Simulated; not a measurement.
The elements of this relaxed trial sheet are hidden behind letters. This is a two-dimensional sheet: the third axis spans vacuum and isn't periodic.

```
lattice vectors (Å)
   3.3004    0.0000    0.0000
  -1.6502    2.8582    0.0000
   0.0000    0.0000   29.0895
fractional positions
X 0.0000 0.0000 0.2924
Z 0.6667 0.3333 0.2469
Z 0.3333 0.6667 0.3379
```

Computed with an electronic-structure code, DFT PBE, scalar-relativistic, plane waves, PAW. The final run on the 3-atom cell used 420 eV, a Γ-centred 12×12×1 mesh, 0.02 eV smearing and no spin polarisation.

- Layer group: p-3m1 (No. 72)
- In-plane cell: a = 3.300 Å, b = 3.300 Å, γ = 120.0°
- Area per atom: 3.14 Å²
- Thickness between the outermost nuclei: 2.65 Å
- Energy over the elements: −0.556 eV/atom
- Gap on the 12×12×1 mesh of the 3-atom cell: 1.41 eV

Energies are uncorrected and count from the elements' standard states at the same level.

Q: X is a p-block element of period 3 and Z is a p-block element of period 3. Which elements are they?

A: X = Si, Z = S, so the formula is SiS2. Si at height 1.32 Å has 6 S at 2.32 Å; S at height 0.00 Å has 3 Si at 2.32 Å. Other elements may fit the hints; this set was computed.

Kohn–Sham gaps at this level usually fall short of measured ones. A structure relaxed within its symmetry needn't be a true minimum.

Wall times with 3 atoms in the input, where recorded: PBE single point, 6 s; PBE cell relaxation (2 runs), 41 to 51 s each. They ran on one thread of Intel Xeon at 2.5 GHz (Skylake/Cascade Lake). The times give a sense of scale, and aren't a controlled comparison. The hosts were shared, so the times are rough. The program was a development build.
